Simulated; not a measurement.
**Be started in the widest void in chalcopyrite ZnSiP2, 65 atoms, charge 0**

All numbers come from an electronic-structure code (PAW, plane waves, no spin–orbit coupling) at the single k point (¼, ¼, ¼) without its symmetry partners. The atoms were relaxed with PBEsol in a fixed cell; other functionals are single points on those atoms unless said otherwise. The valence top and gap of the host come from the perfect supercell at Γ, which can miss a band edge that doesn't fold there, PBEsol gap 1.13 eV, r²SCAN gap 1.50 eV.

Relaxed structure:

```
Zn Si P Be
1.0
    10.70463   -0.00005   -0.00001
    -0.00005   10.70463   -0.00001
    -0.00001   -0.00001   10.44518
Zn Si P Be
16 16 32 1
Direct
  0.00067 0.99950 0.00238
  0.99970 0.49896 0.99868
  0.49847 0.99939 0.99994
  0.49741 0.50081 0.99863
  0.00116 0.25031 0.25115
  0.00056 0.75367 0.24513
  0.49802 0.24718 0.24808
  0.49938 0.75048 0.25111
  0.25241 0.99743 0.75314
  0.24884 0.49906 0.75271
  0.74991 0.99850 0.75031
  0.75235 0.49909 0.75689
  0.25007 0.24888 0.50248
  0.24880 0.75146 0.50077
  0.75049 0.24580 0.50119
  0.75032 0.75379 0.49910
  0.00138 0.00033 0.50038
  0.00333 0.50047 0.50071
  0.49924 0.00096 0.50097
  0.49364 0.50186 0.50162
  0.25039 0.00087 0.24947
  0.25019 0.50051 0.24957
  0.74999 0.00205 0.25000
  0.75146 0.50155 0.23883
  0.24995 0.24994 0.99918
  0.25009 0.74851 0.00209
  0.75055 0.24715 0.99888
  0.74909 0.75122 0.99792
  0.00123 0.24149 0.74950
  0.00040 0.75046 0.75005
  0.50010 0.25053 0.75054
  0.49521 0.75093 0.74934
  0.13225 0.12562 0.12538
  0.12970 0.62401 0.12585
  0.63187 0.12459 0.12482
  0.63008 0.62714 0.12203
  0.12138 0.12031 0.62709
  0.11861 0.62563 0.62628
  0.61780 0.12425 0.62652
  0.62099 0.62073 0.62401
  0.36745 0.37599 0.12431
  0.36716 0.87457 0.12561
  0.86917 0.37227 0.12188
  0.86548 0.87572 0.12442
  0.37422 0.11801 0.37621
  0.37246 0.62001 0.37492
  0.87589 0.11806 0.37527
  0.87496 0.61499 0.37156
  0.12731 0.38164 0.37606
  0.12488 0.88261 0.37465
  0.62631 0.38781 0.37528
  0.62448 0.88377 0.37509
  0.12275 0.36481 0.87395
  0.12506 0.86662 0.87692
  0.62451 0.36707 0.87699
  0.62267 0.86764 0.87338
  0.38001 0.37507 0.62761
  0.38075 0.87609 0.62484
  0.88204 0.37795 0.62520
  0.88290 0.87494 0.62499
  0.37538 0.13253 0.87523
  0.37285 0.63350 0.87524
  0.87511 0.12843 0.87631
  0.87572 0.63384 0.87624
  0.75400 0.50373 0.50577
```

Chemical potentials μ are those of reference phases of the elements at zero temperature by the same functional (the usual solids, diamond for C, grey Sn, and the molecules H2, N2, O2, F2, Cl2, Br2 and S8).

```
functional  E(defect) − E(host) − Σ nμ + q·E_VBM (eV)  monopole (eV)  alignment (eV)  formation energy at E_F = VBM (eV)  moment (μB)              wall time, shared host
    PBEsol                                       2.71           0.00            0.00                                2.71          0.0  5.2 s on NVIDIA GB200 (relaxation)
```

Question: Estimate the formation energy and moment that r²SCAN gives on these atoms.

Answer: 3.32 eV at E_F = VBM, moment 0.0 μB.

r²SCAN one-electron levels near the gap (the ten most localised at most), from the host's valence top:

```
level (eV)  spin  filling  atoms sharing it  element of the atom with most weight
     -0.28    up     1.00              52.0                                spread
     -0.28  down     1.00              52.0                                spread
      1.50    up     1.00              28.9                                spread
      1.50  down     1.00              28.9                                spread
```

The charge may sit partly in a band of the host, at the cell's one k point and not at the band edge; then the formation energy is too high and the charge correction doesn't apply as it stands.

All elements are taken at their own reference at once; growth conditions shift these energies, within the limits that competing phases set.

One k point and a cell of this size can leave errors of several tenths of an eV in such numbers.
